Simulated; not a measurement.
**NaGaSe₂: reading a single point**

```yaml
crystal:
  lattice:
    - [3.49281, 5.74470, 0.00000]
    - [3.49281, -5.74470, 0.00000]
    - [2.16986, 0.00000, -5.11185]
  atoms:
    - { symbol: Ga, position: [0.99670, 0.00330, 0.75000] }
    - { symbol: Ga, position: [0.00330, 0.99670, 0.25000] }
    - { symbol: Na, position: [0.35470, 0.64530, 0.75000] }
    - { symbol: Na, position: [0.64530, 0.35470, 0.25000] }
    - { symbol: Se, position: [0.28000, 0.08000, 0.90800] }
    - { symbol: Se, position: [0.92000, 0.72000, 0.59200] }
    - { symbol: Se, position: [0.72000, 0.92000, 0.09200] }
    - { symbol: Se, position: [0.08000, 0.28000, 0.40800] }
```

Level: PBE, no spin polarisation; 420 eV; 5×5×5 Γ-centred mesh; fermi-dirac occupations (width 0.1 eV); the program, fixed geometry.

Problem. What do density and ELF say about some of the short contacts?

Solution. Ga–Se at 2.13 Å: least valence density 0.78 e/Å³ and ELF 0.51 there. Na–Se at 3.43 Å: least valence density 0.04 e/Å³ and ELF 0.03 there, so no covalent bond. Na–Ga at 3.86 Å: least valence density 0.02 e/Å³ and ELF 0.01 there, so no covalent bond. These are pseudo-fields; inside the PAW spheres they differ from the all-electron ones.

Problem. Metal or insulator? Give the gap.

Solution. The gap is 1.89 eV, indirect (the least direct gap found is 2.09 eV).

Problem. What does the stress say?

Solution. The pressure is 20.9 GPa (compression positive), so with the atoms held at these fractions the cell would first expand; the forces are large, so a full relaxation may end otherwise. The principal stresses 16.6, 18.6, 27.5 GPa differ, so its shape would change too.

Problem. Which orbitals make up the band edges?

Solution. Within 0.7 eV of the edges, the states project mainly on Se p (95 %) below the gap and on Na s (53 %) and Ga s (15 %) above it.

Origin: a known structure type with other elements, at an estimated volume, so it need not be a known compound. Caveats: atoms or cell far from equilibrium.

The run behind this (8 atoms in its input) took 94 s of wall time on one thread (processor not recorded). The program was a development build.
